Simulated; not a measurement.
A set of 12 reactions (hydrogenolysis), with CCSD(T)/CBS values in kJ/mol:

```
                                           reaction      ΔE
           `BC[SiH](C)Cl` + H₂ → `C[SiH2]Cl` + `BC`     3.5
              `CCCC#CCCCC` + H₂ → `CC#CCCCC` + `CC`   -56.5
                          `FCCI` + H₂ → `CCI` + H–F  -106.3
                          `FCSS` + H₂ → `CSS` + H–F  -108.0
                      `FCCCCl` + H₂ → `CCCCl` + H–F  -102.4
      `CB[SiH2][AlH2]` + H₂ → `BC` + `[AlH2][SiH3]`   -22.4
              `FC(F)(F)CBr` + H₂ → `CBr` + `FC(F)F`   -48.6
          `CC(=O)OC(C)=O` + H₂ → `CC=O` + `CC(=O)O`   -41.6
         `[CH3][SbH][OH]` + H₂ → `[OH][SbH2]` + CH₄   -32.1
              `CCCC#CCCCC` + H₂ → `CCC#CCCC` + `CC`   -55.4
`[OH][SnH]([Cl])[Cl]` + H₂ → `[Cl][SnH2][Cl]` + H₂O     8.3
`C=C(N)[SiH2][SiH3]` + H₂ → `C=C[SiH2][SiH3]` + NH₃   -69.5
```

Calculated with an electronic-structure code (gas phase, PBE0-D4/def2-TZVP geometries, no zero-point term in ΔE). CCSD(T)/CBS is the MP2 limit (def2-TZVPP, def2-QZVPP) plus CCSD(T) − MP2 in def2-TZVPP, frozen cores. This one scheme is used for every species. Functionals use def2-TZVPP. B3LYP here is the variant with VWN-RPA as its local correlation; programs differ in this. def2 core potentials past Kr. For Br, I, Sb, Sn outer-core shells are correlated without core-valence functions, which leaves a few kJ/mol of doubt a bond. Scalar relativity is left out up to krypton. Each species was taken in one conformer, which may not be the lowest.

Q: Give the mean, mean absolute and largest difference (level minus CCSD(T)/CBS, kJ/mol) for: PBE-D4, r2SCAN-D4, PBE0-D4, ωB97X-V, ωB97M-V, PBE, r2SCAN, PBE0, B3LYP, MP2/def2-TZVPP, CCSD/def2-TZVPP, SCS-MP2/def2-QZVPP, HF/CBS(def2), CCSD/CBS(def2). (Best estimate.)

A: The calculation gave: 
```csv
level,mean,mean absolute,largest
PBE-D4,6.4,7.8,18.1
r2SCAN-D4,6.0,8.1,16.0
PBE0-D4,0.6,5.5,10.8
ωB97X-V,2.0,6.6,13.8
ωB97M-V,1.6,5.3,11.3
PBE,0.7,8.9,15.2
r2SCAN,4.2,8.0,15.7
PBE0,-4.5,7.8,-13.2
B3LYP,-7.3,12.6,-21.2
MP2/def2-TZVPP,1.6,3.4,5.5
CCSD/def2-TZVPP,-5.6,5.9,-10.4
SCS-MP2/def2-QZVPP,-1.5,2.1,-9.1
HF/CBS(def2),-19.7,21.4,-41.0
CCSD/CBS(def2),-4.9,4.9,-7.3
```

The largest T1 diagnostic in the set is 0.015, for `CC(=O)OC(C)=O` (customary mark 0.02).

CCSD(T)/CBS is a level of theory with its own doubt, and the functionals carry their triple-zeta basis error, so these figures describe this set and don't rank the functionals.

Wall times of runs on species here (2 to 25 atoms): PBE-D4/def2-TZVPP single point (32 runs), 0.1 to 13 s each on 2 to 4 threads, plus one NVIDIA H100 GPU for 4 of the runs; B97M-V/def2-TZVPP single point (30 runs), 0.15 to 17 s each on 2 to 4 threads, plus one NVIDIA H100 GPU for 4 of the runs; MP2/def2-QZVPP single point (21 runs), 4.6 to 39 s each on 2 to 4 threads, plus one NVIDIA H100 GPU for 4 of the runs; PBE0-D4/def2-TZVP vibrational analysis (26 runs), 0.15 s to 4.4 min each on 2 to 4 threads, plus one NVIDIA H100 GPU for one of the runs. They ran on various AMD EPYC, Arm Neoverse and Intel Xeon processors (where recorded). Some hosts and some GPUs were shared, so the times are rough. The program was a development build.
